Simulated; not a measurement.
**Structure optimisation: caesium, fcc**

Theory: DFT, r2SCAN, plane waves (500 eV) with PAW, scalar-relativistic. The PAW files were generated under PBE, with cores re-solved for the functional.

k-point mesh 7×7×7, Fermi-Dirac smearing 0.1 eV, no spin polarisation. Cell and atoms relax.

Starting structure:

```
Cs
1.0
     0.00000    3.80811    3.80811
     3.80811    0.00000    3.80811
     3.80811    3.80811    0.00000
Cs
1
Direct
  0.00000 0.00000 0.00000
```

Q: The pressure at the start is 0.2 GPa. By how much does the volume change?

A: From 110.45 to 123.60 Å³ per atom, 11.9 %. The final cell has a = 7.907 Å.

Q: How much energy does the relaxation gain?

A: 9.2 meV per atom.

Timing: the r2SCAN relaxation behind this needed 37 s of wall time on one thread of Intel Xeon Platinum 8259CL (Skylake/Cascade Lake). The host was shared, and the program was a development build.
